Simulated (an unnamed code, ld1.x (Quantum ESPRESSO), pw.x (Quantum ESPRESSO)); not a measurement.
# From atom to crystal: PAW potential for Ni

```
Element                 : Ni (Z = 28)
Generator               : ld1.x (Quantum ESPRESSO) 7.5
Type                    : PAW
Functional              : LDA (PW92)
Relativity              : scalar-relativistic
Frozen core             : [Ar]
Valence charge          : 10
Reference configuration : 3d8 4s1.5 4p0.5
Partial waves           : 4s (bound): rcut 2.10, rcutus 2.25 bohr; 4s channel at -0.15 Ry: rcut 2.10, rcutus 2.25 bohr; 4p (bound): rcut 2.40, rcutus 2.65 bohr; 4p channel at 4.9 Ry: rcut 2.40, rcutus 2.65 bohr; 3d (bound): rcut 1.50, rcutus 1.60 bohr; 3d channel at 1.3 Ry: rcut 1.50, rcutus 1.60 bohr
Local potential         : all-electron potential smoothed inside 1.30 bohr (lloc = -2)
Core correction         : a·sin(br)/r model core inside 1.25 bohr
Augmentation charge     : BESSEL, radius 1.50 bohr
```

Crystal test: fcc Ni in pw.x 7.5, no spin, 16³ k-points, Fermi–Dirac smearing 0.01 Ry, cutoffs 85/680 Ry. The reference is all-electron LAPW (unnamed code) with the same functional, mesh and smearing; V0 and B0 come from Birch–Murnaghan fits to the pressures at five volumes. Errors are pseudo minus all-electron; Δ is the rms difference of the E(V) curves that follow from these fits, minima aligned, over ±6 % about the mean V0. Mesh and smearing are coarse, so the numbers serve the comparison and aren't converged zero-temperature values; the lattice is a test structure that the element need not adopt. Spin polarisation and strong correlation are left out, which matters for this element.

```
V (Å³/atom)  P all-electron (GPa)  P pseudo (GPa)
      9.508                 15.35           11.99
      9.758                  7.35            4.09
     10.008                  0.43           -2.81
     10.258                 -5.55           -8.65
     10.508                -10.71          -13.76
```

All-electron: a0 = 3.423 Å (V0 = 10.02 Å³/atom), B0 = 254.8 GPa.

Pseudopotential: mean pressure error (GPa): -3.20; a0 (Å): 3.409; a0 error (%): -0.41; B0 error (%): +4.9; Δ (meV/atom): 7.0. The largest radius (2.65 bohr) exceeds half the bond length (2.29 bohr), so the spheres overlap, which is one possible source of error among others. Atomic configuration tests: 1 of 9 tests not solved or not reliable.

Q: At the middle volume, how do free energy and pressure move when the wave cutoff is lowered (ecutrho held at 680 Ry)?

A:

| cutoff (Ry) | shift of F (meV/atom) | shift of P (GPa) |
| --- | --- | --- |
| 38 | +385.7 | -4.52 |
| 51 | +200.6 | -4.45 |
| 68 | +8.4 | -1.31 |

Input at the middle volume:

```
&control
  calculation='scf', prefix='x', pseudo_dir='./', outdir='./tmp', tstress=.true., disk_io='none'
/
&system
  ibrav=0, nat=1, ntyp=1, ecutwfc=85, ecutrho=680, nbnd=12,
  occupations='smearing', smearing='fd', degauss=0.01
/
&electrons
  conv_thr=1e-09, mixing_beta=0.4, electron_maxstep=70
/
ATOMIC_SPECIES
Ni 1.0 Ni.UPF
CELL_PARAMETERS angstrom
  0.00000000 1.71043182 1.71043182
  1.71043182 0.00000000 1.71043182
  1.71043182 1.71043182 0.00000000
ATOMIC_POSITIONS crystal
Ni 0.0000 0.0000 0.0000
K_POINTS automatic
16 16 16 0 0 0
```

```bash
pw.x < Ni.scf.in > Ni.scf.out
```

Lines of the output:

```
Message from routine setup:
     using ibrav=0 with symmetry is DISCOURAGED, use correct ibrav instead
     lattice parameter (alat)  =       4.5711  a.u.
     unit-cell volume          =      67.5373 (a.u.)^3
     number of electrons       =        10.00
     number of Kohn-Sham states=           12
     kinetic-energy cutoff     =      85.0000  Ry
     charge density cutoff     =     680.0000  Ry
     scf convergence threshold =      1.0E-09
     Exchange-correlation= SLA  PW   NOGX NOGC
     number of k points=   145  Fermi-Dirac smearing, width (Ry)=  0.0100
     iteration #  1     ecut=    85.00 Ry     beta= 0.40
     total energy              =    -180.83921775 Ry
     estimated scf accuracy    <       0.00420878 Ry
     iteration #  2     ecut=    85.00 Ry     beta= 0.40
     total energy              =    -180.83734235 Ry
     estimated scf accuracy    <       0.00035237 Ry
     iteration #  3     ecut=    85.00 Ry     beta= 0.40
     total energy              =    -180.83665119 Ry
     estimated scf accuracy    <       0.00060392 Ry
     iteration #  4     ecut=    85.00 Ry     beta= 0.40
     total energy              =    -180.83674257 Ry
     estimated scf accuracy    <       0.00001462 Ry
     iteration #  5     ecut=    85.00 Ry     beta= 0.40
     total energy              =    -180.83674773 Ry
     estimated scf accuracy    <       0.00000093 Ry
     iteration #  6     ecut=    85.00 Ry     beta= 0.40
     total energy              =    -180.83674822 Ry
     estimated scf accuracy    <       0.00000055 Ry
     iteration #  7     ecut=    85.00 Ry     beta= 0.40
     total energy              =    -180.83674794 Ry
     estimated scf accuracy    <       0.00000163 Ry
     iteration #  8     ecut=    85.00 Ry     beta= 0.40
     total energy              =    -180.83674795 Ry
     estimated scf accuracy    <       0.00000006 Ry
     iteration #  9     ecut=    85.00 Ry     beta= 0.40
     total energy              =    -180.83674800 Ry
     estimated scf accuracy    <       0.00000003 Ry
     iteration # 10     ecut=    85.00 Ry     beta= 0.40
     total energy              =    -180.83674801 Ry
     estimated scf accuracy    <          3.3E-09 Ry
     iteration # 11     ecut=    85.00 Ry     beta= 0.40
     the Fermi energy is    15.6639 ev
!    total energy              =    -180.83674801 Ry
     estimated scf accuracy    <          1.1E-10 Ry
     smearing contrib. (-TS)   =      -0.00989459 Ry
     The total energy is F=E-TS. E is the sum of the following terms:
     one-electron contribution =      -8.09001388 Ry
     hartree contribution      =      13.84735578 Ry
     xc contribution           =     -18.59427297 Ry
     ewald contribution        =     -70.92374266 Ry
     one-center paw contrib.   =     -97.06617970 Ry
     convergence has been achieved in  11 iterations
          total   stress  (Ry/bohr**3)                   (kbar)     P=      -28.15
     Message from routine punch:
     Nothing written, as per user request (disk_io='none')
```

The run at the middle volume (145 k-points, 11 iterations) took about 49 s on one core of a shared host (Intel(R) Xeon(R) Platinum 8488C, 96 threads, 744 GiB, load 98).
